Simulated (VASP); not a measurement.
# CaO: G0W0 on PBE, by k mesh and long-wave term of the screening

CaO, Fm-3m (no. 225), 2 atoms in the cell. PBE, GW; PAW potentials Ca_sv_GW, O_GW (PBE set).

| k mesh | Long-wave term of the screening | Quasiparticle gap on the mesh (eV) | Gap of the starting point on the mesh (eV) | Quasiparticle gap at the zone centre (eV) | Starting gap at the zone centre (eV) | Correction of the gap between the band edges on the mesh (eV) | Time (s) |
|---|---|---|---|---|---|---|---|
| 3 × 3 × 3 | perturbation theory (k.p) | 6.15 | 4.12 | 6.15 | 4.71 | 2.03 | 9.5 |
| 3 × 3 × 3 | finite differences along k (LPEAD) | ? | ? | ? | ? | ? | 9.8 |
| 4 × 4 × 4 | perturbation theory (k.p) | 5.78 | 3.65 | 6.20 | 4.73 | 2.12 | 17 |
| 4 × 4 × 4 | finite differences along k (LPEAD) | 5.82 | 3.65 | 6.24 | 4.73 | 2.17 | 18 |
| 6 × 6 × 6 | perturbation theory (k.p) | 5.79 | 3.66 | 6.21 | 4.73 | 2.13 | 64 |
| 6 × 6 × 6 | finite differences along k (LPEAD) | 5.80 | 3.66 | 6.22 | 4.73 | 2.14 | 67 |

What would be expected in the open row?

Answer: Quasiparticle gap on the mesh (eV): 6.29, Gap of the starting point on the mesh (eV): 4.12, Quasiparticle gap at the zone centre (eV): 6.29, Starting gap at the zone centre (eV): 4.71, Correction of the gap between the band edges on the mesh (eV): 2.18.

Limits: rows 1, 2: the gaps are those between levels on the mesh, so a band edge that lies off it isn't seen; an odd mesh misses the points of the zone boundary, where band edges often lie; rows 3, 4, 5, 6: the gaps are those between levels on the mesh, so a band edge that lies off it isn't seen.

## Input of the first row

INCAR.step1:
```
SYSTEM = CaO
  ALGO = Normal
  EDIFF = 1E-8
  ENCUT = 500
  GGA = PE
  ISMEAR = 0
  KPAR = 4
  LASPH = .True.
  LCHARG = .False.
  LREAL = .False.
  LWAVE = .True.
  NELM = 150
  PREC = Accurate
  SIGMA = 0.05
```

INCAR.step2, as INCAR.step1 but for:
```
- ALGO = Normal
- NELM = 150
+ ALGO = Exact
+ ISTART = 1
+ LOPTICS = .True.
+ NBANDS = 80
+ NELM = 1
```

INCAR.step3:
```
SYSTEM = CaO
  ALGO = EVGW0
  ENCUT = 500
  ENCUTGW = 130
  GGA = PE
  ISMEAR = 0
  ISTART = 1
  KPAR = 4
  LASPH = .True.
  LCHARG = .False.
  LREAL = .False.
  LWAVE = .False.
  NBANDS = 80
  NBANDSGW = 12
  NELMGW = 1
  NOMEGA = 50
  OMEGAMAX = 20
  PREC = Accurate
  PRECFOCK = Fast
  SIGMA = 0.05
```

KPOINTS:
```
k-points
0
Gamma
  3 3 3
```

POSCAR:
```
CaO
1.0
    0.0000000000      2.4035556960      2.4035556960
    2.4035556960      0.0000000000      2.4035556960
    2.4035556960      2.4035556960      0.0000000000
Ca O
1 1
Direct
    0.0000000000      0.0000000000      0.0000000000
    0.5000000000      0.5000000000      0.5000000000
```

Commands (each step's output is kept before the next begins):
```
cat potpaw_PBE.64/Ca_sv_GW/POTCAR potpaw_PBE.64/O_GW/POTCAR > POTCAR
cp INCAR.step1 INCAR
mpirun -np 4 vasp_std > vasp.out
cp INCAR.step2 INCAR
mpirun -np 4 vasp_std > vasp.out
cp INCAR.step3 INCAR
mpirun -np 4 vasp_std > vasp.out
```

Changes of the last row against the first:
```
(step 2)
+ LPEAD = True
(KPOINTS)
-  3 3 3
+  6 6 6
```

VASP 6.6.1 took 9.5 s on 4 cores (AMD EPYC 9R45 (Zen 5)), a shared host.
